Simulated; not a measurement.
**Strain and the gap of AlAs (zincblende)**

AlAs built on the zincblende prototype, relaxed with r2SCAN in a PAW code. Space group F-43m (No. 216), cubic; a = 5.678 Å in the conventional setting, 22.88 Å³ an atom. Around Al lie 4 As at 2.46 Å; around As lie 4 Al at 2.46 Å.

The axes x, y and z are those of this cell:
```
Al As
1.0
     0.00000    2.83892    2.83892
     2.83892    0.00000    2.83892
     2.83892    2.83892    0.00000
Al As
1 1
Direct
  0.00000 0.00000 0.00000
  0.25000 0.25000 0.25000
```

Unstrained: The PBE gap is indirect, 1.460 eV (Γ to X), below the direct gap of 1.983 eV at Γ. r2SCAN gives an indirect gap of 1.815 eV, from Γ to X; the least direct gap is 2.631 eV at Γ. The HSE06 gap is indirect, 2.093 eV (Γ to X), below the direct gap of 2.875 eV at Γ. Meshes: PBE 8×8×8, r2SCAN 8×8×8, HSE06 6×6×6. Strains are changes of length per length, and xy shears are angles. After each strain the atoms were relaxed again with r2SCAN within the symmetry that the strain leaves, so tilts or polar shifts that break it weren't tested; points keep the names that they have in the unstrained zone. (Simulation; spin polarisation is off.)

Changes of the least gap in eV (an overlap counts as a negative gap):

| strain | volume change (%) | space group | PBE | r2SCAN | HSE06 | G0W0@PBE (mesh) | energy rise, r2SCAN (meV/atom) |
| --- | --- | --- | --- | --- | --- | --- | --- |
| isotropic +0.5 % on every length | +1.5 | F-43m | +0.025 | +0.021 | +0.023 | +0.01 | 1.2 |
| epitaxial -0.5 % in the xy plane, free normal strain +0.47 % | -0.5 | I-4m2 | -0.041 | -0.042 | -0.042 | -0.04 | 0.4 |
| uniaxial -5.0 % along [111] | -5.0 | R3m | -0.464 | -0.474 | -0.478 | -0.44 | 28.8 |
| epitaxial -1.0 % in the plane normal to [111], free normal strain +0.50 % | -1.5 | R3m | -0.076 | -0.075 | -0.077 | -0.07 | 2.5 |
| xy shear, engineering strain (angle) -4.0 % | 0.0 | Imm2 | -0.256 | -0.271 | -0.265 | -0.26 | 6.7 |

Unstrained, G0W0@PBE with 190 empty bands, a screening cutoff of 150 eV and a 4×4×4 mesh gives 2.08 eV on its mesh; the band count follows the volume. No extrapolation in bands, cutoff or mesh was made for G0W0.

Isotropic +0.5 % on every length. HSE06: the gap goes from 2.093 to 2.116 eV (+0.023 eV). Stress change with r2SCAN, compression positive: xx -1.10, yy -1.10, zz -1.10 GPa. For HSE06, dE_g/d ln V = 1.6 eV over this step.

Epitaxial -0.5 % in the xy plane, free normal strain +0.47 %. HSE06: the gap goes from 2.093 to 2.051 eV (-0.042 eV); the X points, equivalent before, split by 50 meV, and the conduction bottom lies at those like (0, 1/2, 1/2); with r2SCAN the top three valence levels at Γ, degenerate before, become 2+1 from the top over 51 meV. Stress change with r2SCAN, compression positive: xx +0.61, yy +0.61, zz 0.00 GPa.

Uniaxial -5.0 % along [111], other directions held. HSE06: the gap goes from 2.093 to 1.615 eV (-0.478 eV); with r2SCAN the top three valence levels at Γ, degenerate before, become 1+2 from the top over 464 meV. Stress change with r2SCAN, compression positive: xx +4.28, yy +4.28, zz +4.28, xy +1.99, xz +1.99, yz +1.99 GPa.

Epitaxial -1.0 % in the plane normal to [111], free normal strain +0.50 %. HSE06: the gap goes from 2.093 to 2.016 eV (-0.077 eV); with r2SCAN the top three valence levels at Γ, degenerate before, become 2+1 from the top over 135 meV. Stress change with r2SCAN, compression positive: xx +1.18, yy +1.18, zz +1.18, xy -0.60, xz -0.60, yz -0.60 GPa.

Xy shear, engineering strain (angle) -4.0 %. HSE06: the gap goes from 2.093 to 1.828 eV (-0.265 eV); with r2SCAN the top three valence levels at Γ, degenerate before, become 1+1+1 from the top over 338 meV. Stress change with r2SCAN, compression positive: xx +0.06, yy +0.06, zz -0.03, xy +2.34 GPa.

Spin-orbit coupling is left out.

The meshes of the hybrids are coarse, so their gaps aren't converged to the digits shown.

The splittings at Γ are without spin-orbit coupling, which regroups them where it is of like size or larger.

Timing: 24 timed runs behind this (inputs of 2 atoms) took 0.86 to 56 s of wall time each (median 9.3 s), on 2 threads of Intel Xeon Platinum 8559C (Emerald Rapids). Of these: PBE single point (6 runs), 0.86 to 2.1 s each; r2SCAN single point (6 runs), 2 to 4.6 s each; HSE06 single point (6 runs), 41 to 56 s each. Launch command: `dft run input.yaml --threads 2 --pin off --max-ram 2211MiB --backend cpu --events-out ev --progress --plain --runs-dir out`. This isn't a like-for-like benchmark. The hosts were shared with other jobs. The program was a development build.
